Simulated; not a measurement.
**What a trial cell of Ba₂N relaxes into**

These are results of an electronic-structure code, DFT PBE, scalar-relativistic, plane waves, PAW, not measurements. Cutoff 420 eV, Γ-centred k mesh, Gaussian smearing, no spin polarisation in the final step.

The start puts Ba₂N on the sites of a reported ZrH2 cell (I4/mmm, No. 139), with N in place of Zr, Ba in place of H, at a guessed volume.

```
Ba N
1.0
    -2.70560    2.70560    3.41966
     2.70560   -2.70560    3.41966
     2.70560    2.70560   -3.41966
Ba N
2 1
Direct
  0.75000 0.25000 0.50000
  0.25000 0.75000 0.50000
  0.00000 0.00000 0.00000
```

Steps on the 4×4×4 mesh (3 atoms). 5 of 5 steps are shown, and the free energy counts from the last. Trial steps that were taken back and renewals of the plane-wave basis can be among the rows.

| step | ΔF (meV/atom) | V (Å³/atom) | P (GPa) |
| --- | --- | --- | --- |
| 1 | 199.6 | 33.38 | -5.44 |
| 2 | 62.9 | 30.26 | -3.70 |
| 3 | 0.5 | 26.94 | -0.39 |
| 4 | -1.5 | 26.58 | 0.12 |
| 5 | 0.0 | 26.58 | 0.02 |

A final relaxation ran on a 12×12×12 mesh. The relaxed crystal, Fm-3m (No. 225):

```cif
data_structure
_symmetry_space_group_name_H-M 'Fm-3m'
_symmetry_Int_Tables_number 225
_cell_length_a 6.8592
_cell_length_b 6.8592
_cell_length_c 6.8592
_cell_angle_alpha 90.000
_cell_angle_beta 90.000
_cell_angle_gamma 90.000
_cell_volume 322.71
loop_
_atom_site_label
_atom_site_type_symbol
_atom_site_symmetry_multiplicity
_atom_site_Wyckoff_symbol
_atom_site_fract_x
_atom_site_fract_y
_atom_site_fract_z
_atom_site_occupancy
Ba1 Ba 8 c 0.25000 0.75000 0.75000 1
N1 N 4 a 0.00000 0.00000 0.00000 1
```

| Quantity | Value |
| --- | --- |
| Volume per atom | 26.89 Å³ |
| Density | 5.94 g/cm³ |
| Energy over the elements | -0.05 eV/atom |
| Gap on the 12×12×12 mesh | 0 eV (a metal) |

Formation energies are uncorrected and refer to the elements' standard structures at the same level (N₂ as a molecule).

The final run used a 12×12×12 mesh on its 3-atom cell and 0.10 eV smearing. For metals, differences of a few meV/atom aren't resolved.

Symmetry constrained the relaxation, so the result can be a saddle point.

Cost: 4 runs of about 0.78 core-minutes in all, on Intel Xeon Processor @ 2.70GHz (shared hosts).